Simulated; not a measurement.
Method: DFT PBE, scalar-relativistic, plane waves, PAW. Settings: cutoff 420 eV, Γ-centred meshes spaced at most about 0.3 Å⁻¹, and about 0.25 Å⁻¹ or finer for metals (2π included), Gaussian smearing. Collinear spin in cells that started with moments and kept them past the coarse steps, no spin elsewhere.

These are static total energies at zero pressure.

Compare these two cells of TiWSe3, each relaxed at this level.

A. (no spin)

```
Ti W Se
1.0
     4.79229    0.00000    0.00000
     0.00000    4.79229    0.00000
     0.00000    0.00000    4.79229
Ti W Se
1 1 3
Direct
  0.00000 0.00000 0.00000
  0.50000 0.50000 0.50000
  0.50000 0.00000 0.00000
  0.00000 0.50000 0.00000
  0.00000 0.00000 0.50000
```

B. (site moments Ti 0.4; W 3.6; Se -0.2 (×3) μB)

```
Ti W Se
1.0
     4.88770    0.00000    0.00000
     0.00000    4.88770    0.00000
     0.00000    0.00000    4.88770
Ti W Se
1 1 3
Direct
  0.50000 0.50000 0.50000
  0.00000 0.00000 0.00000
  0.50000 0.50000 0.00000
  0.00000 0.50000 0.50000
  0.50000 0.00000 0.50000
```

Problem. Which magnetic state is lower, and by how much?

Solution. B is lower, by 195 meV/atom. The two are one arrangement of atoms in two magnetic states, so this is the energy between those states, with the strain that each brings. A has the cubic perovskite type, space group Pm-3m (No. 221), 22.0 Å³/atom and no gap on its mesh; B has the cubic perovskite type, space group Pm-3m (No. 221), 23.4 Å³/atom and no gap. The lower one is the more open, so pressure narrows the difference. Even the lower one lies +0.66 eV/atom against the reference forms of the elements (uncorrected), so neither is stable at this level. In A, Ti is surrounded by 6 Se at 2.40 Å; W has 12 Se at 3.39 Å; Se is surrounded by 2 Ti at 2.40 Å, 4 W at 3.39 Å and 8 Se at 3.39 Å. In B, around Ti lie 6 Se at 2.44 Å; W is surrounded by 12 Se at 3.46 Å; Se has 2 Ti at 2.44 Å, 4 W at 3.46 Å and 8 Se at 3.46 Å. Both come from invented guesses. A third cell relaxed alike, in P4mm, lies 0.64 eV/atom below the lower of the two.

These runs have no spin–orbit coupling, which can matter for W. The magnetic state reached may not be the lowest. Cells relaxed within their symmetry can be saddle points.

Timing: 3 of the runs behind this (PBE cell relaxation; inputs of 5 atoms) took 31 s to 5.7 min of wall time each, on one thread of Arm Neoverse V2. Launch command: `dft run input.yaml --threads 1 --pin off --max-ram 2560MiB --backend cpu --events-out ev --progress --plain --runs-dir out`. The hosts were shared with other jobs. The program was a development build.
